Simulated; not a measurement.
# ZnGeO3: the cost of one run

Code: an electronic-structure code. PAW datasets, plane waves, zero pressure. (Calculated; spin-unpolarised; the phase may be known or hypothetical.)

## 1. The structure to begin with

This is the cell as the run starts from it, not yet at rest; its lengths are not the crystal's.

It is trigonal, R3c (No. 161); conventional cell a = 4.652 Å, c = 12.552 Å, 7.84 Å³ an atom. Near Zn stand 6 O at 1.87–2.01 Å; near Ge stand 6 O at 1.70–1.93 Å; near O stand 2 Ge at 1.70–1.93 Å and 2 Zn at 1.87–2.01 Å.

Structure file:

```
Zn Ge O
1.0
     2.32578    1.34279    4.18394
    -2.32578    1.34279    4.18394
     0.00000   -2.68558    4.18394
Zn Ge O
2 2 6
Direct
  0.78300 0.78300 0.78300
  0.28300 0.28300 0.28300
  0.50000 0.50000 0.50000
  0.00000 0.00000 0.00000
  0.61100 0.21900 0.85900
  0.85900 0.61100 0.21900
  0.11100 0.35900 0.71900
  0.21900 0.85900 0.61100
  0.71900 0.11100 0.35900
  0.35900 0.71900 0.11100
```

## 2. Relaxation with PBE

File input.yaml:

```yaml
crystal:
  lattice:
    - [2.32577982, 1.3427896052, 4.1839425333]
    - [-2.32577982, 1.3427896052, 4.1839425333]
    - [0.0, -2.6855792103, 4.1839425333]
  atoms:
    - { symbol: Zn, position: [0.783, 0.783, 0.783] }
    - { symbol: Zn, position: [0.283, 0.283, 0.283] }
    - { symbol: Ge, position: [0.5, 0.5, 0.5] }
    - { symbol: Ge, position: [1.0, 1.0, 0.0] }
    - { symbol: O, position: [0.611, 0.219, 0.859] }
    - { symbol: O, position: [0.859, 0.611, 0.219] }
    - { symbol: O, position: [0.111, 0.359, 0.719] }
    - { symbol: O, position: [0.219, 0.859, 0.611] }
    - { symbol: O, position: [0.719, 0.111, 0.359] }
    - { symbol: O, position: [0.359, 0.719, 0.111] }
kpoints:
  mp_grid: { grid: [6, 6, 6] }
hamiltonian:
  xc: pbe
scf:
  occupations: { method: fermi_dirac, width: 0.02 }
relax:
  f_tol: 0.005
  cell: {}
```

The run is started by

```
> dft run input.yaml --threads 2 --pin off --max-ram 20275MiB --backend cpu --events-out ev --progress --plain --runs-dir out
```

Q: Estimate wall time and peak memory on 2 threads of AMD EPYC 7R13 (Zen 3), shared host.

About 77 s, with a peak of 0.67 GiB.
